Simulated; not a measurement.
A relaxation of cell and atoms of Ga2BiSb, ordered on the zincblende lattice (I-42d) with 8 atoms a cell with a PAW code, at the level r2SCAN. The starting cell comes from a relaxation with PBE.

```yaml
crystal:
  lattice:
    - [-3.1652219892, 3.1652219892, 6.3276656379]
    - [3.1652219892, -3.1652219892, 6.3276656379]
    - [3.1652219892, 3.1652219892, -6.3276656379]
  atoms:
    - { symbol: Sb, position: [0.0, 0.0, 0.0] }
    - { symbol: Ga, position: [0.625, 0.6356651358, 0.5106651358] }
    - { symbol: Sb, position: [0.25, 0.75, 0.5] }
    - { symbol: Ga, position: [0.8856651358, 0.375, 0.0106651358] }
    - { symbol: Bi, position: [0.5, 0.5, 0.0] }
    - { symbol: Ga, position: [0.125, 0.1143348642, 0.4893348642] }
    - { symbol: Bi, position: [0.75, 0.25, 0.5] }
    - { symbol: Ga, position: [0.3643348642, 0.875, -0.0106651358] }
kpoints:
  mp_grid: { grid: [6, 6, 6] }
hamiltonian:
  xc: r2scan
scf:
  occupations: { method: fermi_dirac, width: 0.02 }
relax:
  f_tol: 0.005
  cell: {}
```

The trajectory has 5 recorded frames, each with positions in Å and forces in eV/Å. Some frames, the last among them, repeat a geometry solved again on a basis re-selected at its cell; pressure is positive in compression.

Step 1: energy 0.0 meV/atom from step 1, largest force component 0.010 eV/Å, pressure -1.83 GPa
```xyz
8
Lattice="-3.1652 3.1652 6.3277 3.1652 -3.1652 6.3277 3.1652 3.1652 -6.3277" Properties=species:S:1:pos:R:3:forces:R:3 pbc="T T T"
Sb    0.0000    0.0000    0.0000    0.0000    0.0000    0.0000
Ga    1.6501    1.5826    4.7457   -0.0099    0.0000    0.0000
Sb    3.1652    0.0000    3.1638    0.0000    0.0000    0.0000
Ga   -1.5826    1.6501    7.9096    0.0000   -0.0099    0.0000
Bi    0.0000    0.0000    6.3277    0.0000    0.0000    0.0000
Ga    1.5151    1.5826   -1.5819    0.0099    0.0000    0.0000
Bi    0.0000    3.1652    3.1638    0.0000    0.0000    0.0000
Ga    1.5826   -1.6501    7.9096    0.0000    0.0099    0.0000
```

Problem. How does the relaxation go on, and where does it end?

Solution.
Step 2: energy -3.8 meV/atom from step 1, largest force component 0.047 eV/Å, pressure +1.58 GPa
```xyz
8
Lattice="-3.0897 3.0897 6.1727 3.0897 -3.0897 6.1727 3.0897 3.0897 -6.1727" Properties=species:S:1:pos:R:3:forces:R:3 pbc="T T T"
Sb    0.0000    0.0000    0.0000    0.0000    0.0000    0.0000
Ga    1.6033    1.5448    4.6296    0.0465    0.0000    0.0000
Sb    3.0897    0.0000    3.0864    0.0000    0.0000    0.0000
Ga   -1.5448    1.6033    7.7159    0.0000    0.0465    0.0000
Bi    0.0000    0.0000    6.1727    0.0000    0.0000    0.0000
Ga    1.4864    1.5448   -1.5432   -0.0465    0.0000    0.0000
Bi    0.0000    3.0897    3.0864    0.0000    0.0000    0.0000
Ga    1.5448   -1.6033    7.7159    0.0000   -0.0465    0.0000
```

Step 3: energy -8.0 meV/atom from step 1, largest force component 0.005 eV/Å, pressure -0.11 GPa
```xyz
8
Lattice="-3.1239 3.1239 6.2421 3.1239 -3.1239 6.2421 3.1239 3.1239 -6.2421" Properties=species:S:1:pos:R:3:forces:R:3 pbc="T T T"
Sb    0.0000    0.0000    0.0000    0.0000    0.0000    0.0000
Ga    1.6276    1.5619    4.6815   -0.0049    0.0000    0.0000
Sb    3.1239    0.0000    3.1210    0.0000    0.0000    0.0000
Ga   -1.5619    1.6276    7.8026    0.0000   -0.0049    0.0000
Bi    0.0000    0.0000    6.2421    0.0000    0.0000    0.0000
Ga    1.4963    1.5619   -1.5605    0.0049    0.0000    0.0000
Bi    0.0000    3.1239    3.1210    0.0000    0.0000    0.0000
Ga    1.5619   -1.6276    7.8026    0.0000    0.0049    0.0000
```

Step 4: energy -8.1 meV/atom from step 1, largest force component 0.000 eV/Å, pressure -0.01 GPa
```xyz
8
Lattice="-3.1215 3.1215 6.2372 3.1215 -3.1215 6.2372 3.1215 3.1215 -6.2372" Properties=species:S:1:pos:R:3:forces:R:3 pbc="T T T"
Sb    0.0000    0.0000    0.0000    0.0000    0.0000    0.0000
Ga    1.6257    1.5608    4.6779   -0.0001    0.0000    0.0000
Sb    3.1215    0.0000    3.1186    0.0000    0.0000    0.0000
Ga   -1.5608    1.6257    7.7965    0.0000   -0.0001    0.0000
Bi    0.0000    0.0000    6.2372    0.0000    0.0000    0.0000
Ga    1.4958    1.5608   -1.5593    0.0001    0.0000    0.0000
Bi    0.0000    3.1215    3.1186    0.0000    0.0000    0.0000
Ga    1.5608   -1.6257    7.7965    0.0000    0.0001    0.0000
```

Step 5: energy -7.9 meV/atom from step 1, largest force component 0.000 eV/Å, pressure -0.01 GPa
```xyz
8
Lattice="-3.1215 3.1215 6.2372 3.1215 -3.1215 6.2372 3.1215 3.1215 -6.2372" Properties=species:S:1:pos:R:3:forces:R:3 pbc="T T T"
Sb    0.0000    0.0000    0.0000    0.0000    0.0000    0.0000
Ga    1.6257    1.5608    4.6779    0.0000    0.0000    0.0000
Sb    3.1215    0.0000    3.1186    0.0000    0.0000    0.0000
Ga   -1.5608    1.6257    7.7965    0.0000    0.0000    0.0000
Bi    0.0000    0.0000    6.2372    0.0000    0.0000    0.0000
Ga    1.4958    1.5608   -1.5593    0.0000    0.0000    0.0000
Bi    0.0000    3.1215    3.1186    0.0000    0.0000    0.0000
Ga    1.5608   -1.6257    7.7965    0.0000    0.0000    0.0000
```

The walk took 4 steps, besides SCFs solved again on a fresh basis, and changed the volume by -4.1 %. The last SCF, on a fresh basis, lies 7.9 meV an atom below the first. At the end: space group I-42d (No. 122), tetragonal; a = 6.243 Å, c = 12.474 Å in the conventional setting, 30.39 Å³ an atom. Sb has 4 Ga at 2.67 Å; Ga has 2 Sb at 2.67 Å and 2 Bi at 2.74 Å; Bi has 4 Ga at 2.74 Å.

Run as `dft run input.yaml --threads 2 --pin off --max-ram 29491MiB --backend cpu --events-out ev --progress --plain --runs-dir out`. It took 2.2 min on 2 threads of AMD EPYC 7R13 Processor (Zen 3) (shared host); peak host memory 1.7 GiB.

The structure was generated, not taken from experiment, and needn't be the ground state; spin polarisation is off.
